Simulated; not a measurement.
Theory: DFT PBE, scalar-relativistic, plane waves, PAW. All cells share a 420 eV cutoff and Γ-centred k meshes spaced at most about 0.3 Å⁻¹ (about 0.25 or finer for metals, 2π included). No spin polarisation.

Each guess is relaxed in cell and atoms at zero pressure, on a coarse mesh first where it starts far from rest and then on a converged one. The steps can't lower the symmetry of the start, but it can rise. Energies are static (0 K, no zero-point motion).

Two unrelaxed guesses for Pd2Pt:

A.

```cif
data_structure
_symmetry_space_group_name_H-M 'P6/mmm'
_symmetry_Int_Tables_number 191
_cell_length_a 3.4829
_cell_length_b 3.4829
_cell_length_c 3.6268
_cell_angle_alpha 90.000
_cell_angle_beta 90.000
_cell_angle_gamma 120.000
_cell_volume 38.10
loop_
_atom_site_label
_atom_site_type_symbol
_atom_site_symmetry_multiplicity
_atom_site_Wyckoff_symbol
_atom_site_fract_x
_atom_site_fract_y
_atom_site_fract_z
_atom_site_occupancy
Pd1 Pd 2 d 0.33333 0.66667 0.50000 1
Pt1 Pt 1 a 0.00000 0.00000 0.00000 1
```

B.

```cif
data_structure
_symmetry_space_group_name_H-M 'Fd-3m:1'
_symmetry_Int_Tables_number 227
_cell_length_a 7.2661
_cell_length_b 7.2661
_cell_length_c 7.2661
_cell_angle_alpha 90.000
_cell_angle_beta 90.000
_cell_angle_gamma 90.000
_cell_volume 383.62
loop_
_atom_site_label
_atom_site_type_symbol
_atom_site_symmetry_multiplicity
_atom_site_Wyckoff_symbol
_atom_site_fract_x
_atom_site_fract_y
_atom_site_fract_z
_atom_site_occupancy
Pd1 Pd 16 c 0.12500 0.12500 0.12500 1
Pt1 Pt 8 b 0.00000 0.00000 0.50000 1
```

Question: Where do they end, and which end is lower?

Answer: A ends lower, by 193 meV/atom. A: P6/mmm at 12.7 Å³/atom → P6/mmm at 15.7 Å³/atom; B: Fd-3m at 16.0 Å³/atom → Fd-3m (cubic Laves (C15) type) at 16.1 Å³/atom. Counting all near atoms (those within 1.25 times the shortest distance at each site; a plus sign parts nearer from farther groups), the end of A has Pd 11, Pt 14 and the end of B has Pd 6+6, Pt 16. End of A. Conventional cell: a = 4.513 Å, c = 2.666 Å. Pd has 5 Pd at 2.61–2.67 Å and 6 Pt at 2.93 Å; Pt is surrounded by 2 Pt at 2.67 Å and 12 Pd at 2.93 Å. End of B. Conventional cell: a = 7.278 Å. Around Pd lie 6 Pd at 2.57 Å and 6 Pt at 3.02 Å; Pt is surrounded by 12 Pd at 3.02 Å and 4 Pt at 3.15 Å.

Ends held by symmetry can be saddle points. Even the lowest of the cells shown lies +0.12 eV/atom against the elements. Spin–orbit coupling, which can matter for Pt, is left out. Some candidate types were left out of the draw beforehand, so a known form may be missing.
